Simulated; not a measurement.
# Phonon dispersion of Bi$_{2}$Se$_{3}$

All numbers below come from DFT PBE, scalar-relativistic, plane waves, PAW. Cutoff 420 eV, 6×6×4 k-points (Γ-centred), fixed occupations. No spin polarisation. Phonons by linear response, acoustic sum rule imposed.

Relaxed structure:
```yaml
crystal:
  lattice:
    - [4.18493, 0.00000, 0.00000]
    - [-2.09246, 3.62425, 0.00000]
    - [0.00000, 0.00000, 10.68594]
  atoms:
    - { symbol: Bi, position: [0.66667, 0.33333, 0.81748] }
    - { symbol: Bi, position: [0.33333, 0.66667, 0.18252] }
    - { symbol: Se, position: [0.66667, 0.33333, 0.32909] }
    - { symbol: Se, position: [0.33333, 0.66667, 0.67091] }
    - { symbol: Se, position: [0.00000, 0.00000, 0.00000] }
```

The structure comes from a generated guess, relaxed at this level; another structure or a mixture of phases may lie lower. Spin–orbit coupling is left out, which matters for heavy elements. The q mesh is coarse, so values between its points are rough. No dispersion correction is applied, so modes and constants that involve weak contacts between layers, chains or molecules come out too soft.

Force constants from linear response on a 2×2×1 q mesh.

Path: Γ–M–K–Γ–A–L–H–A | L–M | H–K. Only the points of the 2×2×1 mesh were computed; the rest is interpolation, which is rough on so few points. On the mesh no mode is imaginary. Distance along the path (Å⁻¹), then the branches (cm⁻¹, negative for imaginary):
```
0.000  0 0 0 37 37 65 75 124 126 126 129 148 159 165 175
0.217  14 26 37 39 52 63 82 122 124 127 133 146 157 163 170
0.433  32 42 44 48 63 75 96 113 118 120 128 142 147 159 162
0.650  38 44 49 50 66 85 88 99 111 120 121 132 139 153 160
0.867  38 44 52 53 66 79 84 86 112 118 126 128 138 151 157
0.992  38 46 50 53 68 79 87 88 111 119 124 127 137 149 156
1.117  39 47 51 53 71 82 93 94 108 120 120 124 132 146 151
1.242  40 44 53 53 74 86 100 102 107 116 121 121 125 143 146
1.367  42 42 53 53 75 88 104 106 106 116 118 118 122 143 143
1.617  42 43 53 53 70 83 99 106 109 113 122 125 133 147 148
1.868  36 44 47 48 66 76 100 109 113 122 126 139 147 155 157
2.118  17 30 39 42 54 63 84 121 122 130 132 145 157 162 168
2.368  0 0 0 37 37 65 75 124 126 126 129 148 159 165 175
2.405  -7 -7 -4 38 38 65 75 75 124 124 130 130 152 171 175
2.478  -19 -19 -10 42 42 65 77 77 119 119 134 134 152 171 175
2.552  -26 -26 -15 46 46 66 80 80 114 114 136 136 152 170 175
2.626  -29 -29 -18 48 48 67 83 83 110 110 138 138 152 170 175
2.771  -24 -21 -16 48 52 65 84 109 110 120 136 139 152 169 174
2.987  21 30 41 46 62 68 92 110 126 127 131 144 151 160 167
3.204  34 40 46 50 69 83 95 112 113 116 124 131 145 155 162
3.421  21 35 57 59 66 85 88 96 107 117 120 126 141 152 158
3.592  18 35 58 61 64 83 90 93 107 116 119 127 141 152 156
3.717  22 42 55 58 69 82 94 96 107 116 119 124 138 149 153
3.842  29 48 54 55 74 83 100 100 108 115 120 120 132 145 147
3.967  36 43 54 56 76 85 105 105 109 112 117 120 124 143 144
4.155  34 46 53 57 75 84 102 104 110 111 119 124 124 144 145
4.405  37 45 47 57 71 77 101 110 111 112 123 132 141 151 152
4.655  25 40 40 49 63 68 95 109 122 127 130 144 152 158 163
4.905  -23 -18 -15 48 53 65 85 109 115 122 136 139 151 168 173
5.030  17 33 60 61 63 83 89 93 107 116 119 128 141 152 157
5.104  20 35 59 60 63 83 88 92 107 117 119 127 141 152 157
5.177  27 38 57 58 64 81 86 89 109 118 122 127 140 151 157
5.251  34 42 54 55 66 80 84 87 111 118 126 126 139 151 157
5.324  38 44 52 53 66 79 84 86 112 118 126 128 138 151 157
5.361  40 40 55 55 76 86 106 106 109 111 118 118 123 143 143
5.435  40 40 54 54 76 86 106 106 107 113 118 118 123 143 143
5.508  41 41 54 54 75 88 105 106 106 115 118 118 122 143 143
5.582  42 42 53 53 75 88 104 106 106 116 118 118 122 143 143
```

The PBE phonon run behind this took 8.9 min on 3 threads of Arm Neoverse V1, with a peak memory of 4.8 GiB. Command: `dft run input.yaml --threads 3 --pin off --max-ram 7680MiB --backend cpu --events-out ev --progress --plain --runs-dir out`. The host was shared, so the time is rough. The program was a development build.
